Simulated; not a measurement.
Theory: DFT PBE, scalar-relativistic, plane waves, PAW. Cutoff 420 eV, Γ-centred meshes of about 0.25 Å⁻¹ or finer for metals and 0.3 Å⁻¹ for insulators (2π included), Gaussian smearing. No spin polarisation.

Relaxed structures of Lu3HfBe4, with energies over the first row. Coordination counts all near atoms (those within 1.25 times the shortest distance at each site; a plus sign parts nearer from farther groups; a slash parts the counts of unlike sites).

```json
{"#": "1", "form": "R3m", "sites": "Lu 9b; Hf 3a; Be 9b, 3a", "V (Å³/atom)": "18.2", "coordination": "Lu 5+4, Hf 3+9, Be 2+1/9", "ΔE (meV/atom)": "0"}
{"#": "2", "form": "Pmmm", "sites": "Lu 2t, 1c; Hf 1a; Be 1g, 2s, 1e", "V (Å³/atom)": "19.5", "coordination": "Lu 2+6/6+2, Hf 6, Be 5/6+2", "ΔE (meV/atom)": "104"}
```

A further structure, relaxed alike:

```yaml
crystal:
  lattice:
    - [-3.26008, 3.26008, 3.26008]
    - [3.26008, -3.26008, 3.26008]
    - [3.26008, 3.26008, -3.26008]
  atoms:
    - { symbol: Lu, position: [0.00000, 0.50000, 0.50000] }
    - { symbol: Lu, position: [0.50000, 0.00000, 0.50000] }
    - { symbol: Lu, position: [0.50000, 0.50000, 0.00000] }
    - { symbol: Hf, position: [0.00000, 0.00000, 0.00000] }
    - { symbol: Be, position: [0.50000, 0.50000, 0.50000] }
    - { symbol: Be, position: [0.00000, 0.00000, 0.50000] }
    - { symbol: Be, position: [0.00000, 0.50000, 0.00000] }
    - { symbol: Be, position: [0.50000, 0.00000, 0.00000] }
```

Question: Where does it fall in the ranking, and at what energy?

Answer: It is the lowest, 231 meV/atom below row 1, with space group Im-3m (No. 229) and 17.3 Å³/atom. Counting all near atoms, this cell has Lu 8+6, Hf 8+6, Be 8+6 and row 1 has Lu 5+4, Hf 3+9, Be 2+1/9. Lu has 8 Be at 2.82 Å, 2 Hf at 3.26 Å and 4 Lu at 3.26 Å; Hf has 8 Be at 2.82 Å and 6 Lu at 3.26 Å; around Be lie 2 Hf at 2.82 Å, 6 Lu at 2.82 Å and 6 Be at 3.26 Å.

Even the lowest cell shown lies +0.06 eV/atom against the elements' standard structures at this level. These runs have no spin–orbit coupling, which can matter for Hf. Cells relaxed within their symmetry can be saddle points. Some candidate types were left out of the draw beforehand, so a known form may be missing.

Time and hardware: 3 of the runs behind this (PBE cell relaxation; inputs of 8 atoms) needed 3.3 to 12 min of wall time each, on one thread of Intel Xeon at 2.5 GHz (Skylake/Cascade Lake). Launch command: `dft run input.yaml --threads 1 --pin off --max-ram 2560MiB --backend cpu --events-out ev --progress --plain --runs-dir out`. The hosts were shared, and the program was a development build.
